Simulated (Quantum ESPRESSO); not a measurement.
# CuO (F-43m) in Quantum ESPRESSO: reference runs, part 2 of 2

Quantum ESPRESSO 7.5. The steps go on from the part before.

## (5) Single point, PBE, 12.10 Å³/atom

pw.in reads:

```
&CONTROL
  calculation = 'scf'
  prefix = 'pwscf'
  outdir = './tmp'
  pseudo_dir = './pseudo'
  tprnfor = .true.
  tstress = .true.
  disk_io = 'nowf'
/
&SYSTEM
  ibrav = 0
  nat = 2
  ntyp = 2
  ecutwfc = 55
  ecutrho = 440
  nbnd = 15
  occupations = 'smearing'
  smearing = 'fd'
  degauss = 0.00367493
/
&ELECTRONS
  conv_thr = 4d-10
  electron_maxstep = 120
  mixing_beta = 0.5
/
ATOMIC_SPECIES
Cu    63.5460 Cu.paw.z_11.ld1.psl.v1.0.0-low.upf
O     15.9990 O.pbe-n-kjpaw_psl.0.1.UPF
CELL_PARAMETERS angstrom
   0.0000000000    2.2957995131    2.2957995131
   2.2957995131    0.0000000000    2.2957995131
   2.2957995131    2.2957995131    0.0000000000
ATOMIC_POSITIONS crystal
Cu     0.0000000000    0.0000000000    0.0000000000
O      0.2500000000    0.2500000000    0.2500000000
K_POINTS automatic
10 10 10 0 0 0
```

Potentials or basis: SSSP 1.3 efficiency PBE.

On the command line:

```console
> OMP_NUM_THREADS=1 pw.x -in pw.in > pw.out
```

pw.out:

```text
This program is part of the open-source Quantum ESPRESSO suite
     for quantum simulation of materials; please cite
         "P. Giannozzi et al., J. Phys.:Condens. Matter 21 395502 (2009);
         "P. Giannozzi et al., J. Phys.:Condens. Matter 29 465901 (2017);
         "P. Giannozzi et al., J. Chem. Phys. 152 154105 (2020);
     in publications or presentations arising from this work. More details at

     file Cu.paw.z_11.ld1.psl.v1.0.0-low.upf: wavefunction(s)  4S 3D renormalized
     file O.pbe-n-kjpaw_psl.0.1.UPF: wavefunction(s)  2P renormalized
     Message from routine setup:
     using ibrav=0 with symmetry is DISCOURAGED, use correct ibrav instead

     G-vector sticks info
     --------------------
     sticks:   dense  smooth     PW     G-vecs:    dense   smooth      PW
     Sum        1147     583    187                25509     9089    1639

     Using Slab Decomposition

     bravais-lattice index     =            0
     lattice parameter (alat)  =       6.1355  a.u.
     unit-cell volume          =     163.3159 (a.u.)^3
     number of atoms/cell      =            2
     number of atomic types    =            2
     number of electrons       =        17.00
     number of Kohn-Sham states=           15
     kinetic-energy cutoff     =      55.0000  Ry
     charge density cutoff     =     440.0000  Ry
     scf convergence threshold =      4.0E-10
     mixing beta               =       0.5000
     number of iterations used =            8  plain     mixing
     Exchange-correlation= SLA  PW   PBX  PBC
                           (   1   4   3   4   0   0   0)

     celldm(1)=   6.135470  celldm(2)=   0.000000  celldm(3)=   0.000000
     celldm(4)=   0.000000  celldm(5)=   0.000000  celldm(6)=   0.000000

     crystal axes: (cart. coord. in units of alat)
               a(1) = (   0.000000   0.707107   0.707107 )
               a(2) = (   0.707107   0.000000   0.707107 )
               a(3) = (   0.707107   0.707107   0.000000 )

     reciprocal axes: (cart. coord. in units 2 pi/alat)
               b(1) = ( -0.707107  0.707107  0.707107 )
               b(2) = (  0.707107 -0.707107  0.707107 )
               b(3) = (  0.707107  0.707107 -0.707107 )

     PseudoPot. # 1 for Cu read from file:
     Cu.paw.z_11.ld1.psl.v1.0.0-low.upf
     Pseudo is Projector augmented-wave + core cor, Zval = 11.0
     Generated using &quot;atomic&quot; code by A. Dal Corso  v.6.3MaX
     Shape of augmentation charge: PSQ
[... 22 lines left out ...]
     Cu               11.00    63.54600     Cu( 1.00)
     O                 6.00    15.99900     O ( 1.00)

     24 Sym. Ops. (no inversion) found

   Cartesian axes

     site n.     atom                  positions (alat units)
         1        Cu     tau(   1) = (   0.0000000   0.0000000   0.0000000  )
         2        O      tau(   2) = (   0.3535534   0.3535534   0.3535534  )

     number of k points=    47  Fermi-Dirac smearing, width (Ry)=  0.0037
                       cart. coord. in units 2pi/alat
        k(    1) = (   0.0000000   0.0000000   0.0000000), wk =   0.0020000
        k(    2) = (   0.0707107   0.0707107  -0.0707107), wk =   0.0160000
        k(    3) = (   0.1414214   0.1414214  -0.1414214), wk =   0.0160000
        k(    4) = (   0.2121320   0.2121320  -0.2121320), wk =   0.0160000
        k(    5) = (   0.2828427   0.2828427  -0.2828427), wk =   0.0160000
        k(    6) = (  -0.3535534  -0.3535534   0.3535534), wk =   0.0080000
[... 39 lines left out ...]
        k(   46) = (  -0.0707107  -0.3535534   0.6363961), wk =   0.0480000
        k(   47) = (  -0.7071068   0.2828427   0.0000000), wk =   0.0240000

     Dense  grid:    25509 G-vectors     FFT dimensions: (  45,  45,  45)

     Smooth grid:     9089 G-vectors     FFT dimensions: (  30,  30,  30)

     Initial potential from superposition of free atoms

     starting charge      16.9998, renormalised to      17.0000
     Starting wfcs are   13 randomized atomic wfcs +    2 random wfcs

     Self-consistent Calculation

     iteration #  1     ecut=    55.00 Ry     beta= 0.50
     Davidson diagonalization with overlap
     ethr =  1.00E-02,  avg # of iterations =  5.1

     total energy              =    -254.43045565 Ry
     estimated scf accuracy    <       0.51719193 Ry
[... 57 lines left out ...]
     iteration # 10     ecut=    55.00 Ry     beta= 0.50
     Davidson diagonalization with overlap
     ethr =  6.00E-11,  avg # of iterations =  1.0

     End of self-consistent calculation

          k = 0.0000 0.0000 0.0000 (  1139 PWs)   bands (ev):

   -11.6171   2.3494   2.3494   2.3494   5.0618   5.0618   7.7369   7.7369
     7.7369   7.8690  21.0172  21.0172  21.0172  27.5977  27.6733

          k = 0.0707 0.0707-0.0707 (  1134 PWs)   bands (ev):
[... 146 lines left out ...]
   -10.8494   1.2012   3.0230   3.0230   4.8340   5.2732   5.6483   5.9121
     5.9121  12.7571  16.4979  18.4086  21.3836  21.3836  28.4472

          k = 0.2828 0.1414 0.0000 (  1118 PWs)   bands (ev):

   -11.3071   1.6904   2.4867   2.5310   4.9302   5.1290   6.5540   6.9575
     7.3567  10.4644  18.3706  19.5455  21.3943  23.2742  27.7057

          k = 0.3536 0.2121-0.0707 (  1124 PWs)   bands (ev):
[... 71 lines left out ...]
   -10.8468   1.7505   2.4099   3.0186   4.8856   5.0241   5.3862   5.5987
     6.3846  14.2665  16.3964  17.9412  18.8387  24.4427  28.7741

     the Fermi energy is     6.9781 ev

!    total energy              =    -254.68034253 Ry
     total all-electron energy =     -3460.407001 Ry
     estimated scf accuracy    <          3.7E-10 Ry
     smearing contrib. (-TS)   =      -0.00167843 Ry
     internal energy E=F+TS    =    -254.67866410 Ry

     The total energy is F=E-TS. E is the sum of the following terms:
     one-electron contribution =     -54.21143450 Ry
     hartree contribution      =      45.96571351 Ry
     xc contribution           =     -51.90832006 Ry
     ewald contribution        =     -95.15866947 Ry
     one-center paw contrib.   =     -99.36595358 Ry

     convergence has been achieved in  10 iterations

     Forces acting on atoms (cartesian axes, Ry/au):

     atom    1 type  1   force =     0.00000000    0.00000000   -0.00000000
     atom    2 type  2   force =    -0.00000000   -0.00000000    0.00000000

     Total force =     0.000000     Total SCF correction =     0.000000

     Computing stress (Cartesian axis) and pressure

          total   stress  (Ry/bohr**3)                   (kbar)     P=      -57.19
  -0.00038874  -0.00000000  -0.00000000          -57.19       -0.00       -0.00
  -0.00000000  -0.00038874   0.00000000           -0.00      -57.19        0.00
  -0.00000000   0.00000000  -0.00038874           -0.00        0.00      -57.19

=------------------------------------------------------------------------------=
   JOB DONE.
=------------------------------------------------------------------------------=
```

Results:

```
Free energy            : -3465.1026 eV
Pressure               : -5.7 GPa
Band gap on the k mesh : none (metal or under the smearing width)
```

Caveat: an odd number of electrons without spin polarisation forces a metal; a magnetic or distorted state may lie lower; the run has no spin polarisation; semilocal functionals often make such compounds metallic where correlation or magnetic order opens a gap, which also shifts bond lengths.

## (6) Single point, PBE, 12.35 Å³/atom

Changes to pw.in since step 5:

```diff
@@ -29,5 +29,5 @@
 CELL_PARAMETERS angstrom
-   0.0000000000    2.2957995131    2.2957995131
-   2.2957995131    0.0000000000    2.2957995131
-   2.2957995131    2.2957995131    0.0000000000
+   0.0000000000    2.3116331135    2.3116331135
+   2.3116331135    0.0000000000    2.3116331135
+   2.3116331135    2.3116331135    0.0000000000
 ATOMIC_POSITIONS crystal
```

Potentials or basis: SSSP 1.3 efficiency PBE.

On the command line:

```console
> OMP_NUM_THREADS=1 pw.x -in pw.in > pw.out
```

Results (log left out):

- Free energy: -3465.0822 eV
- Pressure: -7.9 GPa
- Band gap on the k mesh: none (metal or under the smearing width)

Caveat: an odd number of electrons without spin polarisation forces a metal; a magnetic or distorted state may lie lower; the run has no spin polarisation; semilocal functionals often make such compounds metallic where correlation or magnetic order opens a gap, which also shifts bond lengths.

## (7) Single point, PBE, 12.60 Å³/atom

Changes to pw.in since step 6:

```diff
@@ -29,5 +29,5 @@
 CELL_PARAMETERS angstrom
-   0.0000000000    2.3116331135    2.3116331135
-   2.3116331135    0.0000000000    2.3116331135
-   2.3116331135    2.3116331135    0.0000000000
+   0.0000000000    2.3272527300    2.3272527300
+   2.3272527300    0.0000000000    2.3272527300
+   2.3272527300    2.3272527300    0.0000000000
 ATOMIC_POSITIONS crystal
```

On the command line:

```console
> OMP_NUM_THREADS=1 pw.x -in pw.in > pw.out
```

The run converged. Its results:

```yaml
Free_energy: -3465.0554 eV
Pressure: -9.8 GPa
Band_gap_on_the_k_mesh: none (metal or under the smearing width)
```

Caveat: an odd number of electrons without spin polarisation forces a metal; a magnetic or distorted state may lie lower; the run has no spin polarisation; semilocal functionals often make such compounds metallic where correlation or magnetic order opens a gap, which also shifts bond lengths.

## (8) Single point, PBE, 12.86 Å³/atom

Changes to pw.in since step 7:

```diff
@@ -29,5 +29,5 @@
 CELL_PARAMETERS angstrom
-   0.0000000000    2.3272527300    2.3272527300
-   2.3272527300    0.0000000000    2.3272527300
-   2.3272527300    2.3272527300    0.0000000000
+   0.0000000000    2.3426654489    2.3426654489
+   2.3426654489    0.0000000000    2.3426654489
+   2.3426654489    2.3426654489    0.0000000000
 ATOMIC_POSITIONS crystal
```

On the command line:

```console
> OMP_NUM_THREADS=1 pw.x -in pw.in > pw.out
```

It converged, with:

```yaml
Free_energy: -3465.0228 eV
Pressure: -11.5 GPa
Band_gap_on_the_k_mesh: none (metal or under the smearing width)
```

Caveat: an odd number of electrons without spin polarisation forces a metal; a magnetic or distorted state may lie lower; the run has no spin polarisation; semilocal functionals often make such compounds metallic where correlation or magnetic order opens a gap, which also shifts bond lengths.

## (9) Single point, PBE, 13.11 Å³/atom

Changes to pw.in since step 8:

```diff
@@ -29,5 +29,5 @@
 CELL_PARAMETERS angstrom
-   0.0000000000    2.3426654489    2.3426654489
-   2.3426654489    0.0000000000    2.3426654489
-   2.3426654489    2.3426654489    0.0000000000
+   0.0000000000    2.3578779885    2.3578779885
+   2.3578779885    0.0000000000    2.3578779885
+   2.3578779885    2.3578779885    0.0000000000
 ATOMIC_POSITIONS crystal
```

Potentials or basis: SSSP 1.3 efficiency PBE.

On the command line:

```console
> OMP_NUM_THREADS=1 pw.x -in pw.in > pw.out
```

Results (log left out):

```
Free energy            : -3464.9852 eV
Pressure               : -13.0 GPa
Band gap on the k mesh : none (metal or under the smearing width)
```

Caveat: an odd number of electrons without spin polarisation forces a metal; a magnetic or distorted state may lie lower; the run has no spin polarisation; semilocal functionals often make such compounds metallic where correlation or magnetic order opens a gap, which also shifts bond lengths.

## (10) Single point, PBE, 13.36 Å³/atom

Changes to pw.in since step 9:

```diff
@@ -29,5 +29,5 @@
 CELL_PARAMETERS angstrom
-   0.0000000000    2.3578779885    2.3578779885
-   2.3578779885    0.0000000000    2.3578779885
-   2.3578779885    2.3578779885    0.0000000000
+   0.0000000000    2.3728967245    2.3728967245
+   2.3728967245    0.0000000000    2.3728967245
+   2.3728967245    2.3728967245    0.0000000000
 ATOMIC_POSITIONS crystal
```

On the command line:

```console
> OMP_NUM_THREADS=1 pw.x -in pw.in > pw.out
```

The run converged. Its results:

```
Free energy            : -3464.9431 eV
Pressure               : -14.4 GPa
Band gap on the k mesh : none (metal or under the smearing width)
```

Caveat: an odd number of electrons without spin polarisation forces a metal; a magnetic or distorted state may lie lower; the run has no spin polarisation; semilocal functionals often make such compounds metallic where correlation or magnetic order opens a gap, which also shifts bond lengths.

## (11) Equation of state, PBE

No new run: the results of the series are fitted here.

Results:

| Quantity | Value |
| --- | --- |
| Equilibrium volume | 11.59 Å³/atom (rough: see the caveat) |
| Bulk modulus | 138 GPa (rough) |

Energy against volume, from the lowest point:
```
volume (Å³/atom)  energy (meV/atom)
          11.848               0.00
          12.100               6.50
          12.353              16.69
          12.605              30.10
          12.857              46.39
          13.109              65.19
          13.361              86.24
```

Caveat: the minimum lies near or beyond the end of the volumes run; the run has no spin polarisation.

## (12) The runs side by side

| task | cell | gap on the mesh (eV) | pressure (GPa) |
| --- | --- | --- | --- |
| single point | as given | none | -9.8 |
| single point | atoms moved at random, drawn with an rms of 0.05 Å | none | -9.7 |
| equation of state | as given | - | - |

Alike in all rows: level PBE; potentials or basis SSSP 1.3 efficiency PBE; no spin polarisation; k mesh 10 × 10 × 10; cutoff (eV) 748; smearing fermi-dirac 0.05 eV.

Caveats: the run has no spin polarisation; an odd number of electrons without spin polarisation forces a metal (some runs); a magnetic or distorted state may lie lower (some runs); semilocal functionals often make such compounds metallic where correlation or magnetic order opens a gap, which also shifts bond lengths (some runs); the minimum lies near or beyond the end of the volumes run (some runs).

Total energies depend on the potentials used, so only differences within one code and one set of settings carry meaning.
